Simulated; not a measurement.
## ScIn₂Sb₃, before and after

This trial cell of ScIn₂Sb₃ was written down by chemical analogy (P3m1, No. 156). Its size is a guess.

start.cif

```cif
data_structure
_symmetry_space_group_name_H-M 'P3m1'
_symmetry_Int_Tables_number 156
_cell_length_a 4.4000
_cell_length_b 4.4000
_cell_length_c 10.7000
_cell_angle_alpha 90.000
_cell_angle_beta 90.000
_cell_angle_gamma 120.000
_cell_volume 179.40
loop_
_atom_site_label
_atom_site_type_symbol
_atom_site_symmetry_multiplicity
_atom_site_Wyckoff_symbol
_atom_site_fract_x
_atom_site_fract_y
_atom_site_fract_z
_atom_site_occupancy
Sc1 Sc 1 a 0.00000 0.00000 0.15500 1
In1 In 1 a 0.00000 0.00000 0.92100 1
In2 In 1 c 0.66667 0.33333 0.57600 1
Sb1 Sb 1 b 0.33333 0.66667 0.00000 1
Sb2 Sb 1 a 0.00000 0.00000 0.65500 1
Sb3 Sb 1 c 0.66667 0.33333 0.31000 1
```

All numbers below come from an electronic-structure code, DFT PBE, scalar-relativistic, plane waves, PAW. Cutoff 420 eV, Gaussian smearing, Γ-centred meshes. Cell and atoms relax first on a coarse mesh, the cell is then made exact in the group found at 0.06 to 0.08 Å, and last on a converged mesh; the steps can't lower the symmetry of their start. No spin polarisation.

end.cif

```cif
data_structure
_symmetry_space_group_name_H-M 'P3m1'
_symmetry_Int_Tables_number 156
_cell_length_a 4.5563
_cell_length_b 4.5563
_cell_length_c 11.1459
_cell_angle_alpha 90.000
_cell_angle_beta 90.000
_cell_angle_gamma 120.000
_cell_volume 200.39
loop_
_atom_site_label
_atom_site_type_symbol
_atom_site_symmetry_multiplicity
_atom_site_Wyckoff_symbol
_atom_site_fract_x
_atom_site_fract_y
_atom_site_fract_z
_atom_site_occupancy
Sc1 Sc 1 a 0.00000 0.00000 0.19187 1
In1 In 1 a 0.00000 0.00000 0.90087 1
In2 In 1 c 0.66667 0.33333 0.55350 1
Sb1 Sb 1 b 0.33333 0.66667 0.02284 1
Sb2 Sb 1 a 0.00000 0.00000 0.64785 1
Sb3 Sb 1 c 0.66667 0.33333 0.30007 1
```

The symmetry stays P3m1 (No. 156). The volume per atom grows by 11.7 %, from 29.9 to 33.4 Å³. The shortest distance goes from 2.50 Å (Sc–In) to 2.82 Å (In–Sb).

```
Volume per atom                            : 33.40 Å³
Density                                    : 5.30 g/cm³
Energy over the elements                   : −0.250 eV/atom
Gap on the 12×12×4 mesh of the 6-atom cell : 0.08 eV
```

Formation energies are uncorrected and refer to the elements' standard structures at the same level. A negative formation energy is needed for stability but isn't enough: competing phases decide.

The last run used Gaussian smearing of 0.01 eV. These runs have no spin–orbit coupling, which can matter for Sb. Small gaps are read on the mesh alone, and bands can cross between its points. A later test with randomly moved atoms came back to the same energy, though modes that don't fit the test's cell weren't probed.

Cost: of two of the runs behind this (PBE cell relaxation; inputs of 6 atoms), the shorter took 21 s of wall time and the longer 2 min, on one thread of AMD EPYC 9R45 (Zen 5). Launch command: `dft run input.yaml --threads 1 --pin off --max-ram 2560MiB --backend cpu --events-out ev --progress --plain --runs-dir out`. The hosts were shared, so the times are rough. The program was a development build.
